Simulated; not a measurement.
**Bi started on a Si site next to a Si vacancy in α-quartz SiO2, 71 atoms, charge −2**

All numbers come from an electronic-structure code (PAW, plane waves, no spin–orbit coupling) at the single k point (¼, ¼, ¼) without its symmetry partners. The atoms were relaxed with PBEsol in a fixed cell; other functionals are single points on those atoms unless said otherwise. The valence top and gap of the host come from its small cell on a dense mesh, with the band extrema sought between the mesh points, lined up by the mean potential, PBEsol gap 5.72 eV, HSE06 gap 7.67 eV, r²SCAN gap 6.49 eV. The charge correction uses an assumed dielectric constant of 4.5.

Cell: a = 9.902 Å, b = 9.902 Å, c = 10.886 Å, α = 90.00°, β = 90.00°, γ = 120.00°.

Nearest atoms after relaxation, from the placed atom (for vacancies from the middle of the vacant sites): O at 2.10 Å, O at 2.27 Å, O at 2.32 Å, O at 2.34 Å, O at 2.34 Å, O at 2.87 Å, O at 3.07 Å, Si at 3.35 Å.

Chemical potentials μ are those of reference phases of the elements at zero temperature by the same functional (the usual solids, diamond for C, grey Sn, and the molecules H2, N2, O2, F2, Cl2, Br2 and S8).

```
functional  E(defect) − E(host) − Σ nμ + q·E_VBM (eV)  monopole (eV)  alignment (eV)  formation energy at E_F = VBM (eV)  moment (μB)             wall time, shared host
    PBEsol                                      22.16           1.86           -0.32                               23.70          1.0  24 s on NVIDIA GB200 (relaxation)
     HSE06                                      25.79           1.86           -0.30                               27.35          1.0               23 s on NVIDIA GB200
    r²SCAN                                      23.84           1.86           -0.30                               25.40          1.0              5.3 s on NVIDIA GB200
```

HSE06 one-electron levels near the gap (the ten most localised at most), from the host's valence top, not corrected for the charge's images:

| level (eV) | spin | filling | atoms sharing it | element of the atom with most weight |
| --- | --- | --- | --- | --- |
| 0.26 | up | 1.00 | 4.3 | O |
| 0.27 | down | 1.00 | 3.7 | O |
| 0.75 | up | 1.00 | 5.6 | O |
| 0.86 | up | 1.00 | 4.0 | O |
| 1.17 | up | 1.00 | 5.1 | O |
| 1.28 | down | 1.00 | 3.9 | O |
| 1.32 | up | 1.00 | 3.8 | O |
| 1.41 | up | 1.00 | 3.1 | O |
| 1.44 | down | 1.00 | 3.1 | O |
| 4.88 | down | 0.00 | 2.2 | O |

r²SCAN one-electron levels near the gap (the ten most localised at most), from the host's valence top, not corrected for the charge's images:

| level (eV) | spin | filling | atoms sharing it | element of the atom with most weight |
| --- | --- | --- | --- | --- |
| 0.26 | down | 1.00 | 3.7 | O |
| 0.74 | up | 1.00 | 5.6 | O |
| 0.83 | up | 1.00 | 3.9 | O |
| 0.89 | down | 1.00 | 5.6 | O |
| 1.08 | down | 1.00 | 5.5 | O |
| 1.14 | up | 1.00 | 5.3 | O |
| 1.29 | up | 1.00 | 4.0 | O |
| 1.34 | up | 1.00 | 3.9 | O |
| 1.36 | down | 1.00 | 3.2 | O |
| 3.42 | down | 0.00 | 2.3 | O |

All elements are taken at their own reference at once; growth conditions shift these energies, within the limits that competing phases set.

One k point and a cell of this size can leave errors of several tenths of an eV in such numbers.
